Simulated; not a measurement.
The elements of this relaxed trial crystal are hidden behind letters.

```
lattice vectors (Å)
   4.8879    0.0000    0.0000
   0.0000    3.2019    0.0000
  -0.3203    0.0000    5.5962
fractional positions
X 0.3046 0.5000 0.5131
X 0.6219 0.0000 0.9405
X 0.8910 0.0000 0.4058
Z 0.1186 0.5000 0.0055
Q 0.5538 0.0000 0.5752
```

Method: DFT PBE, scalar-relativistic, plane waves, PAW. The final run on the 5-atom cell used 420 eV, a Γ-centred 6×10×6 mesh, 0.10 eV smearing and no spin polarisation.

```
Space group                               : Pm (No. 6)
Conventional cell                         : a = 4.888 Å, b = 3.202 Å, c = 5.605 Å, β = 93.3°
Volume per atom                           : 17.52 Å³
Density                                   : 6.27 g/cm³
Formation energy                          : −0.37 eV/atom
Gap on the 6×10×6 mesh of the 5-atom cell : 0 eV (a metal)
```

Energies are uncorrected and count from the elements' standard states at the same level.

Question: X is a d-block element of period 4, Z is a p-block element of period 5 and Q is a p-block element of period 2. Which elements are they?

Answer: X = Zn, Z = Sn, Q = O, so the formula is Zn3SnO. Density times volume gives a mean mass of 6.27 × 17.52/1.6605 = 66.2 u per atom, and this set has 66.2 u. Zn on its first site has 2 O at 2.03 Å, 2 Zn at 2.62 Å and 2 Sn at 2.94–2.95 Å; Sn has 8 Zn at 2.91–3.02 Å and 2 Sn at 3.20 Å; O is surrounded by 4 Zn at 1.95–2.06 Å; 2 more sites not described. Other sets within the hints have nearly the same mass, so mass alone doesn't settle it; this one was computed.

A later test with randomly moved atoms ended 14 meV/atom lower on a coarse mesh, in Pm at a loose tolerance, which is no clear verdict on its stability.

Cost: 3 of the runs behind this (inputs of 5 atoms; 1 unconverged or failed) lasted 2.2 to 6.9 min of wall time each, on one thread of Arm Neoverse V2. Launch command: `dft run input.yaml --threads 1 --pin off --max-ram 2560MiB --backend cpu --events-out ev --progress --plain --runs-dir out`. The hosts were shared, so the times are rough. The program was a development build.
